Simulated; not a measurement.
This guess for AlGa3Sb4 is about to be relaxed.

```cif
data_structure
_symmetry_space_group_name_H-M 'P-4m2'
_symmetry_Int_Tables_number 115
_cell_length_a 4.0768
_cell_length_b 4.0768
_cell_length_c 11.5310
_cell_angle_alpha 90.000
_cell_angle_beta 90.000
_cell_angle_gamma 90.000
_cell_volume 191.65
loop_
_atom_site_label
_atom_site_type_symbol
_atom_site_symmetry_multiplicity
_atom_site_Wyckoff_symbol
_atom_site_fract_x
_atom_site_fract_y
_atom_site_fract_z
_atom_site_occupancy
Al1 Al 1 d 0.00000 0.00000 0.50000 1
Ga1 Ga 1 a 0.00000 0.00000 0.00000 1
Ga2 Ga 2 f 0.50000 0.50000 0.25000 1
Sb1 Sb 2 g 0.50000 0.00000 0.12500 1
Sb2 Sb 2 g 0.00000 0.50000 0.37500 1
```

Level of theory: DFT PBE, scalar-relativistic, plane waves, PAW. Cutoff 420 eV, Gaussian smearing, Γ-centred meshes. Cell and atoms relax first on a coarse mesh and then on a finer one. In between, the cell is made exact in the group found at 0.06 Å. In metals the finer mesh still leaves noise of several meV/atom or more. The steps can't lower the symmetry of their start. No spin polarisation.

A guess keeps its type if space group and coordination stay and the shape of the cell changes little (axis ratios within about 15 %, angles within 6°); the volume may change.

Question: Does it keep its structure type, or change into something else?

Answer: It keeps its type. The symmetry stays P-4m2 (No. 115). The volume per atom grows by 25.4 %, from 24.0 to 30.0 Å³. The shortest distance goes from 2.50 Å (Al–Sb and Ga–Sb) to 2.69 Å (Ga–Sb). The ratio c/a of the conventional cell changes by a factor of 1.00. Counting neighbours within 15 % of an atom's shortest distance, the start has Al 4, Ga 4, Sb 4 and the end Al 4, Ga 4, Sb 4.

Formation energies are uncorrected and refer to the elements' standard structures at the same level.

Question: At what energy does it end?

Answer: −0.17 eV/atom. A negative formation energy is needed for stability but isn't enough: competing phases decide.

The last run used an 8×8×4 mesh (in the run's order of axes) for its 8-atom cell and Gaussian smearing of 0.10 eV. These runs have no spin–orbit coupling, which can matter for Sb. A structure relaxed within its symmetry needn't be a true minimum.

Wall-clock times with 8 atoms in the input, where recorded: PBE single point, 6.8 s; PBE cell relaxation (2 runs), 58 s to 2.8 min each. They ran on one thread of Intel Xeon 6975P-C (Granite Rapids). Launch command: `dft run input.yaml --threads 1 --pin off --max-ram 2560MiB --backend cpu --events-out ev --progress --plain --runs-dir out`. This isn't a like-for-like benchmark. The hosts were shared, so the times are rough. The program was a development build.
